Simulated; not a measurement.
# Energy ranking of ZrMo₃C structures

Theory: DFT PBE, scalar-relativistic, plane waves, PAW. Settings: cutoff 420 eV, Γ-centred meshes spaced at most about 0.3 Å⁻¹, and about 0.25 Å⁻¹ or finer for metals (2π included), Gaussian smearing. No spin polarisation.

Formation energies are uncorrected and refer to the elements' standard structures at the same level.

All energies are static (0 K, no zero-point motion). Larger cells and other orderings weren't all tried, so the list isn't exhaustive. The reference form of C is held partly by dispersion forces, which this level lacks.

Invented guesses were relaxed alike, and ends that match in structure were merged. ΔE counts from the first row. Coordination counts Mo or Zr atoms around C (for each partner element, those within 1.25 times its shortest distance or 1.15 times the sum of covalent radii, where it is the nearest in units of that sum or under 1.3). The ends were matched against large subsets of the Crystallography Open Database and the Materials Project, so a missing match doesn't prove that a structure is unreported.

| # | reached from | type and space group | atoms | Å³/atom | coordination | ΔE (meV/atom) | gap on mesh (eV) | in databases |
| --- | --- | --- | --- | --- | --- | --- | --- | --- |
| 1 | a cell proposed by chemical analogy | P4/nmm (No. 129) | 10 | 14.9 | C 6 | 0 | 0.00 | no match |
| 2 | a cell proposed by chemical analogy | P4/mmm (No. 123) | 5 | 15.1 | C 6 | 37 | 0.00 | no match |
| 3 | EuGe3Ir type (I4mm) | I4mm (No. 107) | 5 | 15.0 | C 6 | 274 | 0.00 | no match |

The lowest: Space group P4/nmm (No. 129), tetragonal, a = 3.262 Å, c = 14.022 Å. Around Zr lie 5 C at 2.31–2.32 Å, 4 Mo at 3.13 Å, 8 Zr at 3.24–3.26 Å and 1 Mo at 3.48 Å; Mo on its first site has 8 Mo at 2.73–2.84 Å and 6 Mo at 3.03–3.26 Å; Mo on its second site is surrounded by 1 C at 2.07 Å, 4 Mo at 2.68 Å, 1 Mo at 3.03 Å, 4 Zr at 3.13 Å and 4 Mo at 3.26 Å; around Mo on its third site lie 4 Mo at 2.68 Å, 4 Mo at 2.84 Å, 5 Mo at 3.12–3.26 Å and 1 Zr at 3.48 Å; around C lie 1 Mo at 2.07 Å and 5 Zr at 2.31–2.32 Å. Its energy over the elements is −0.29 eV/atom. A negative formation energy is needed for stability but isn't enough: competing phases decide. An observed structure of this formula, if there is one, may be missing.

```cif
data_structure
_symmetry_space_group_name_H-M 'P4/nmm:1'
_symmetry_Int_Tables_number 129
_cell_length_a 3.2615
_cell_length_b 3.2615
_cell_length_c 14.0215
_cell_angle_alpha 90.000
_cell_angle_beta 90.000
_cell_angle_gamma 90.000
_cell_volume 149.15
loop_
_atom_site_label
_atom_site_type_symbol
_atom_site_symmetry_multiplicity
_atom_site_Wyckoff_symbol
_atom_site_fract_x
_atom_site_fract_y
_atom_site_fract_z
_atom_site_occupancy
Zr1 Zr 2 c 0.00000 0.50000 0.91905 1
Mo1 Mo 2 c 0.50000 0.00000 0.55182 1
Mo2 Mo 2 c 0.50000 0.00000 0.76778 1
Mo3 Mo 2 c 0.50000 0.00000 0.32937 1
C1 C 2 c 0.50000 0.00000 0.91562 1
```

The second: Space group P4/mmm (No. 123), tetragonal, a = 3.283 Å, c = 7.009 Å. Zr has 4 C at 2.32 Å, 8 Mo at 3.09 Å, 4 Zr at 3.28 Å and 2 Mo at 3.50 Å; around Mo on a site of symmetry 4mm lie 1 C at 2.04 Å, 4 Mo at 2.74 Å, 1 Mo at 2.92 Å, 4 Zr at 3.09 Å and 4 Mo at 3.28 Å; Mo on a site of symmetry 4/mmm has 8 Mo at 2.74 Å, 4 Mo at 3.28 Å and 2 Zr at 3.50 Å; C is surrounded by 2 Mo at 2.04 Å and 4 Zr at 2.32 Å. Counting Mo or Zr atoms around C, the first and the second both have C 6. Cells relaxed within their symmetry can be saddle points. Some types were kept out of the candidates beforehand, so the set may lack a known form.
